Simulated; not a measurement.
# Screening candidate structures of ZnCd₂Te₃

Method: DFT PBE, scalar-relativistic, plane waves, PAW. The screen uses 420 eV, coarse Γ-centred meshes (up to 0.6 Å⁻¹ on the start cell), Gaussian smearing of 0.2 eV, tolerances of 0.08 eV/Å and 0.8 GPa and 16 steps at most, with the symmetry of each start kept. No spin polarisation. Energies are free energies per atom, good to about 0.1 eV/atom between metallic cells, end volumes are rough, and groups of ends are read at 0.1 Å.

The candidates are structure types from databases with the species swapped, cells proposed by chemical analogy and random cells on Wyckoff sites, with guessed sizes.

```csv
#,made from,sites,V start (Å³/atom)
1,random sites (P4/mmm),"Zn 1d; Cd 1a, 1b; Te 2e, 1c",29.9
2,random sites (P4/mmm),"Zn 1a; Cd 2h; Te 2e, 1d",33.4
3,random sites (P6/mmm),Zn 1b; Cd 2e; Te 3f,32.7
4,proposed by analogy (I-4m2),"Zn 2a; Cd 4e; Te 4f, 2d",32.0
5,random sites (P6/mmm),"Zn 1a; Cd 2c; Te 2e, 1b",33.8
6,random sites (Immm),"Zn 2c; Cd 2b, 2a; Te 4h, 2d",28.3
7,proposed by analogy (Cc),"Zn 4a; Cd 4a, 4a; Te 4a, 4a, 4a",32.0
8,DySi2Rh3 cell (P6/mmm),Zn 1a; Cd 2c; Te 3g,26.4
9,random sites (P3m1),"Zn 1b; Cd 1a, 1c; Te 1b, 1c, 1a",27.7
10,random sites (Cmmm),"Zn 2a; Cd 4k; Te 4i, 2c",33.1
11,Li2HfO3 cell (C2/m),"Zn 2a; Cd 4i; Te 4i, 2b",24.2
12,proposed by analogy (P3m1),"Zn 1a; Cd 1c, 1b; Te 1b, 1c, 1a",32.0
13,Eu2Si3Au cell (P-6m2),"Zn 1a; Cd 2i; Te 1b, 1c, 1d",30.0
14,Sr2AlGa3 cell (P-6m2),"Zn 1b; Cd 2i; Te 1a, 1d, 1c",33.1
15,K2NaCl3 cell (I4/mmm),"Zn 2a; Cd 4e; Te 4e, 2b",27.5
16,Zr3TiCu2 cell (P4mm),"Zn 1b; Cd 1a, 1b; Te 1a, 1a, 1b",33.5
17,La2CuSi3 cell (P-6m2),"Zn 1e; Cd 2h; Te 1f, 1a, 1b",29.6
18,Y2In3Cu cell (Pmm2),"Zn 1d; Cd 1b, 1a; Te 1c, 1c, 1d",28.9
19,random sites (P6/mmm),Zn 1b; Cd 2e; Te 3g,27.1
20,proposed by analogy (Imm2),"Zn 2a; Cd 4d; Te 2b, 4d",32.0
21,Er2Al3Cu cell (R-3m),Zn 3a; Cd 6c; Te 9d,28.9
22,CrFe3B2 cell (Fmm2),"Zn 4a; Cd 8b; Te 4a, 8c",24.6
23,random sites (P6/mmm),"Zn 1b; Cd 2e; Te 2d, 1a",28.5
```

Task: Which candidates end lowest after the short relaxation, and how do the others rank?

Result: The lowest end has space group Cc (No. 9) and 34.0 Å³/atom; only candidate 7 reaches it. The lowest start before relaxing, candidate 4, ends close behind. 3 other ends lie within 0.1 eV/atom of it, so the top isn't resolved yet.

```tsv
#	E start (eV/atom)	E end (eV/atom)	end group	V end (Å³/atom)	finished	same end as
7	0.05	0.00	Cc	34.0	yes	-
20	0.05	0.00	Imm2	34.0	yes	-
4	0.05	0.00	I-4m2	33.9	yes	-
12	0.06	0.02	P3m1	34.1	yes	-
11	0.44	0.22	C2/m	27.4	yes	-
15	0.23	0.23	I4/mmm	27.2	yes	-
9	1.09	0.37	P6/mmm	26.9	yes	-
18	0.64	0.42	Pmm2	32.1	stopped early	-
16	0.78	0.44	P4mm	26.3	yes	-
21	0.77	0.48	R-3m	28.0	yes	-
22	0.74	0.51	Fmm2	28.2	yes	-
10	1.11	0.59	Cmmm	33.2	yes	-
1	1.31	0.59	P4/mmm	31.2	yes	-
14	0.81	0.63	P-6m2	29.3	yes	-
13	0.83	0.63	P-6m2	29.8	yes	14
17	0.86	0.63	P-6m2	29.8	yes	14
8	0.87	0.64	P6/mmm	33.1	yes	-
6	3.50	0.66	Immm	31.4	yes	-
3	1.32	0.68	P6/mmm	45.5	yes	-
19	3.02	0.70	P6/mmm	45.6	yes	-
5	0.96	0.71	P6/mmm	38.8	yes	-
23	1.70	0.81	P6/mmm	42.9	yes	-
2	2.37	0.95	P4/mmm	49.1	yes	-
```

Energies count from the lowest end; groups are read at 0.1 Å. Cells stopped early, at the step cap or the time limit, are upper bounds. Ends are matched loosely, so a merged end can be a slightly distorted copy, and ends listed apart can be strained forms of one structure.

Spin–orbit coupling, which can matter for Te, is left out. The runs shown took about 36 CPU minutes on Arm Neoverse V2, a shared host. Some candidate types were left out of the draw beforehand, so a known form may be missing.
